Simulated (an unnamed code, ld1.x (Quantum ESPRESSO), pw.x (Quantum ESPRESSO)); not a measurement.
# From atom to crystal: TM potential for Pd (Z = 46)

* Element: palladium (Pd)
* Generator: ld1.x (Quantum ESPRESSO) 7.5
* Type: norm-conserving Troullier–Martins (Kleinman–Bylander form)
* Functional: PBEsol
* Relativity: scalar-relativistic
* Frozen core: [Kr]
* Valence charge: 10
* Reference configuration: 4d8 5s0 5p0 (charge +2)
* Partial waves: 5s (bound, empty): rc 2.00 bohr; 4d (bound): rc 1.20 bohr; 5p (bound, empty): rc 2.55 bohr
* Local potential: the p channel
* Core correction: none

Atomic tests: cutoffs needed: 80 Ry and 90 Ry (the cutoffs (Ry, on a coarse ladder) from which the occupation-weighted sum of valence levels, in a spherical-Bessel basis at the reference potential, stays within 10 and 1 mRy of its value at 400 Ry); ghost test: no extra level below or beside the all-electron valence levels (s, d, p, f tested) (spherical-Bessel basis up to 400 Ry, 20 bohr box); largest excitation error: -1024 meV (all-electron minus pseudo) for 4d6 5s0 5p0, out of 7 test configurations.

Crystal test: fcc Pd in pw.x 7.5, no spin, 15³ k-points, Fermi–Dirac smearing 0.01 Ry, cutoffs 110/440 Ry. The reference is all-electron LAPW (unnamed code) with the same functional, mesh and smearing; V0 and B0 come from Birch–Murnaghan fits to the pressures at five volumes. Errors are pseudo minus all-electron; Δ is the rms difference of the E(V) curves that follow from these fits, minima aligned, over ±6 % about the mean V0. Mesh and smearing are coarse, so the numbers serve the comparison and aren't converged zero-temperature values; the lattice is a test structure that the element need not adopt.

All-electron: a0 = 3.878 Å (V0 = 14.59 Å³/atom), B0 = 202.2 GPa.

How far does the potential miss the all-electron equation of state?

mean pressure error (GPa): +11.44; a0 (Å): 3.941; a0 error (%): +1.62; B0 error (%): +2.2; Δ (meV/atom): 32.8. This is a poor potential for the solid.

```json
{"V (Å³/atom)": "13.897", "P all-electron (GPa)": "11.16", "P pseudo (GPa)": "26.18"}
{"V (Å³/atom)": "14.262", "P all-electron (GPa)": "4.81", "P pseudo (GPa)": "17.78"}
{"V (Å³/atom)": "14.628", "P all-electron (GPa)": "-0.59", "P pseudo (GPa)": "10.61"}
{"V (Å³/atom)": "14.994", "P all-electron (GPa)": "-5.18", "P pseudo (GPa)": "4.49"}
{"V (Å³/atom)": "15.359", "P all-electron (GPa)": "-9.08", "P pseudo (GPa)": "-0.73"}
```

At the middle volume, how do free energy and pressure move when the wave cutoff is lowered (ecutrho kept at four times it)?

```json
{"cutoff (Ry)": "50", "shift of F (meV/atom)": "+2405.4", "shift of P (GPa)": "-114.73"}
{"cutoff (Ry)": "66", "shift of F (meV/atom)": "+266.3", "shift of P (GPa)": "-18.66"}
{"cutoff (Ry)": "88", "shift of F (meV/atom)": "+6.3", "shift of P (GPa)": "-0.86"}
```

The run at the middle volume (120 k-points, 9 iterations) took about 36 s on one core of a shared host (Neoverse-V1, 32 threads, 247 GiB, load 9).
